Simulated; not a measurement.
input.yaml

```yaml
crystal:
  lattice:
    - [6.2372391575, 0.0, 0.0]
    - [0.0, 6.2372391575, 0.0]
    - [0.0, 0.0, 6.2372391575]
  atoms:
    - { symbol: Pb, position: [0.0, 0.0, 0.0] }
    - { symbol: Pb, position: [0.5, 0.5, 0.5] }
    - { symbol: Pb, position: [0.25, 0.0, 0.5] }
    - { symbol: Pb, position: [0.75, 0.0, 0.5] }
    - { symbol: Pb, position: [0.5, 0.25, 0.0] }
    - { symbol: Pb, position: [0.5, 0.75, 0.0] }
    - { symbol: Pb, position: [0.0, 0.5, 0.25] }
    - { symbol: Pb, position: [0.0, 0.5, 0.75] }
hamiltonian:
  xc: pbe
  pseudopotentials:
    kind: paw
    paw:
      Pb: "pseudopotentials/Pb.paw"
basis:
  ecutwfc: 420
  fft_grid_basis: typed
kpoints:
  mp_grid: { grid: [4, 4, 4], shift: [0, 0, 0] }
magnetization:
  spin_polarized: false
scf:
  occupations: { method: fermi_dirac, width: 0.1 }
relax:
  max_steps: 60
  f_tol: 0.01
  cell: {}
```

and its output:

```
Engine: dft, x86_64-unknown-linux-gnu
Pseudopotentials: kind: paw
Pseudopotential: Pb, paw, valence charge 14, recommended cutoff 420 eV (normal) 
Functional definition: PBE
  parameter kappa = 0.804
  parameter beta = 0.06672455060314922
  exchange = pbe_x(kappa = kappa, mu = beta*pi^2/3)
  correlation = pbe_c(beta = beta)
Crystal: 8 atoms, lattice volume = 242.648 Å³
Basis set: ecut = 420 eV, 4729 PW (Γ), exchange–correlation on 90×90×90 points (8 copies of the dense FFT grid, shifted against one another)
Bands: 68, of which v1, the nominal top of the filled ones, is band 56 counted from 1 (55 counted from 0)
Symmetry: 48 space group operations
Space group: Pm-3n (ITA 223), of the structure as read, at distance tolerance 6.2e-5 Å
k-points: 10 of 64
Non-local potential: Pb, projectors of the file, l = 0: 2, l = 1: 2, l = 2: 2, l = 3: 2
PAW form: soft (Blöchl's): semilocal exchange-correlation on the pseudo side does not see the compensation charge
PAW one-centre angular grid: Pb, 590 points (default); XC on 64 Gauss nodes
Initial density: superposition of atomic densities (neutral atoms: chi_scale 0, normalization atom), corrected by the library's trained network
Initial wavefunctions: pseudopotential atomic-orbital guess
Functional: x = pbe(κ = 0.804, μ = 0.2195149727645171), c = pbe(β = 0.06672455060314922)
SCF iter   1: F=—  HF=-95250.597374 eV  |F-HF|=—  |Δ(HF+E_count)|=         —  Δρ=1.09e-3  dr2=4.65e-3  ethr=1.77e-3  ⟨swp⟩=8.3  Hψ=3057  notcnv=0  defer=3
SCF iter   2: F=—  HF=-95250.599894 eV  |F-HF|=—  |Δ(HF+E_count)|=   2.52e-3  Δρ=7.49e-4  dr2=2.27e-3  ethr=4.15e-6  ⟨swp⟩=2.2  Hψ=1310  notcnv=0  defer=3
SCF iter   3: F=—  HF=-95250.599486 eV  |F-HF|=—  |Δ(HF+E_count)|=   4.08e-4  Δρ=1.63e-4  dr2=8.18e-5  ethr=2.03e-6  ⟨swp⟩=2.0  Hψ=818  notcnv=0  defer=3
SCF iter   4: F=—  HF=-95250.599431 eV  |F-HF|=—  |Δ(HF+E_count)|=   5.51e-5  Δρ=8.35e-5  dr2=2.14e-5  ethr=7.30e-8  ⟨swp⟩=2.0  Hψ=836  notcnv=0  defer=3
SCF iter   5: F=—  HF=-95250.599429 eV  |F-HF|=—  |Δ(HF+E_count)|=   1.86e-6  Δρ=1.65e-5  dr2=8.65e-7  ethr=1.91e-8  ⟨swp⟩=2.0  Hψ=837  notcnv=0  defer=3
SCF iter   6: F=—  HF=-95250.599429 eV  |F-HF|=—  |Δ(HF+E_count)|=   4.70e-9  Δρ=7.93e-6  dr2=1.40e-7  ethr=7.72e-10  ⟨swp⟩=2.0  Hψ=1223  notcnv=0  defer=3
SCF iter   7: F=-95250.599429 eV  HF=-95250.599429 eV  |F-HF|=2.28e-9  |Δ(HF+E_count)|=   4.85e-9  Δρ=2.11e-6  dr2=1.30e-8  ethr=8.93e-11  ⟨swp⟩=4.0  Hψ=2020  notcnv=0
SCF 1 converged in 7 iterations: F = -95250.599429 eV  dr2 = 1.30e-8
relax step   1: F+E_penalty+E_count = -95250.59942925 eV  Δ(F+E_penalty+E_count) = +0.000e0 eV  max|allowed force component| = 4.380e-17 eV/Å  Δτ_max = 0.0000 Å  P = +3.749 GPa  Ω = 242.648 Å³  (7 SCF iters, dr2 threshold 1.00e-7 eV, accepted)
...
SCF iter   5: F=—  HF=-95250.824910 eV  |F-HF|=—  |Δ(HF+E_count)|=  1.89e-10  Δρ=2.20e-7  dr2=1.04e-10  ethr=1.00e-12  ⟨swp⟩=4.8  Hψ=2488  notcnv=0
SCF iter   6: F=-95250.824910 eV  HF=-95250.824910 eV  |F-HF|=0.00e0  |Δ(HF+E_count)|=  2.91e-11  Δρ=3.79e-8  dr2=5.85e-12  ethr=1.00e-12  ⟨swp⟩=4.0  Hψ=1965  notcnv=0
SCF 5 converged in 6 iterations: F = -95250.824910 eV  dr2 = 5.85e-12
relax step   5: F+E_penalty+E_count = -95250.82490987 eV  Δ(F+E_penalty+E_count) = -2.837e-3 eV  max|allowed force component| = 2.385e-17 eV/Å  Δτ_max = 0.0000 Å  P = +0.002 GPa  Ω = 263.450 Å³  stress off target by 2.44e-3 GPa  SCF on the basis re-selected at this cell (its energy is not comparable with the rows above)  (6 SCF iters)
basis re-selected at this cell: Δ(F+E_penalty+E_count) = -2.837e-3 eV, ΔP = -0.002 GPa vs the last step (what re-selecting the basis moved, of the pressure what is left beyond the Pulay correction that the steps carried, after the strain that the cell walked since its last selection, with what the two solves' SCF thresholds leave and, on support functions, any second-order correction that the steps lacked; it is no measure of the basis error at this ecutwfc). This SCF's stress stands 2.44e-3 GPa from its target on what of the cell is left free (relax.cell.stress_tol is 5.00e-2 GPa) and its largest allowed force component is 2.39e-17 eV/Å (relax.f_tol is 1.00e-2 eV/Å): within both
SCF converged after 6 iterations
Free energy (F): -95250.824910 eV
Harris-Foulkes:  -95250.824910 eV  (|F-HF|=0.00e0)
Internal energy: -95250.646342 eV  (E = F + TS)
E sigma→0 (E₀):  -95250.735626 eV
Entropy (-TS):   -0.178568 eV (-22.321 meV/atom)
Fermi energy:    9.815859 eV
--- Per-component energies (eV) ---
  E_band       = -419.748367
  E_kinetic    = 2305.608691
  E_local      = -8602.311159  (includes V_loc(G=0)·N_el)
  E_nonlocal   = 2796.007601
  E_hartree    = 3406.176135
  E_xc         = -1763.888205
  E_vxc        = -1056.596390  (∫ρ·V_xc dr)
  E_paw        = -83242.590772  (= ΣΔE_a)
  E_vpaw       = -2674.809630  (= ΣTr[D̂ρ^β])
  E_aug_tail   = 0.000429  (compensation charges beyond the density's cutoff)
  E_ewald      = -10149.649062
  E_smearing   = -0.178568  (= −TS)
  E_closure    = 0.000000  (closes the sum)
  Σ components = -95250.824910   (vs F -95250.824910, Δ=0.00e0)
--- Forces (eV/Å), atoms counted from 1 ---
  atom   1  Pb    -0.00000000     0.00000000    -0.00000000
  atom   2  Pb    -0.00000000     0.00000000     0.00000000
  atom   3  Pb    -0.00000000     0.00000000     0.00000000
  atom   4  Pb     0.00000000    -0.00000000    -0.00000000
  atom   5  Pb     0.00000000     0.00000000    -0.00000000
  atom   6  Pb    -0.00000000     0.00000000     0.00000000
  atom   7  Pb     0.00000000    -0.00000000     0.00000000
  atom   8  Pb    -0.00000000     0.00000000    -0.00000000
  max |Σ_I F_I| component: 3.35e-17 eV/Å
--- Stress (GPa, compression-positive) ---
        0.002441       0.000000      -0.000000
        0.000000       0.002441      -0.000000
       -0.000000      -0.000000       0.002441
  P = ⅓ Tr σ = 0.0024 GPa (0.024 kbar)
--- Relaxed structure (4 steps of the walk, 4 accepted, 1 SCFs on fresh bases) ---
  F+E_penalty+E_count = -95250.82490987 eV   max|allowed force component| = 2.385e-17 eV/Å   (the final SCF, on the basis selected at the relaxed cell)
  cell:  # Å, volume = 263.4502 Å³
    - [6.410612581690445, 5.9142098708891365e-33, 2.5679065925163143e-34]
    - [5.753715708856868e-33, 6.410612581690445, -3.209883240645393e-34]
    - [2.5679065925163143e-34, -3.209883240645393e-34, 6.410612581690445]
  atoms:
    - { symbol: Pb, position: [1.4218720958069616e-34, -1.4647916055559772e-34, 3.698917936214916e-36] }
    - { symbol: Pb, position: [0.4999999999999999, 0.4999999999999999, 0.4999999999999999] }
    - { symbol: Pb, position: [0.24999999999999994, 9.02515873621568e-35, 0.4999999999999999] }
    - { symbol: Pb, position: [0.7499999999999999, 2.205178277245081e-34, 0.4999999999999999] }
    - { symbol: Pb, position: [0.4999999999999999, 0.24999999999999994, -6.593723277600503e-36] }
    - { symbol: Pb, position: [0.4999999999999999, 0.7499999999999999, 1.913787975693804e-35] }
    - { symbol: Pb, position: [-1.4857990470958938e-34, 0.4999999999999999, 0.24999999999999994] }
    - { symbol: Pb, position: [-1.357141031923201e-34, 0.4999999999999999, 0.7499999999999999] }
```

The PBE relaxation behind this (8 atoms in its input) took 35 s of wall time on 2 threads (processor not recorded). The program was a development build.
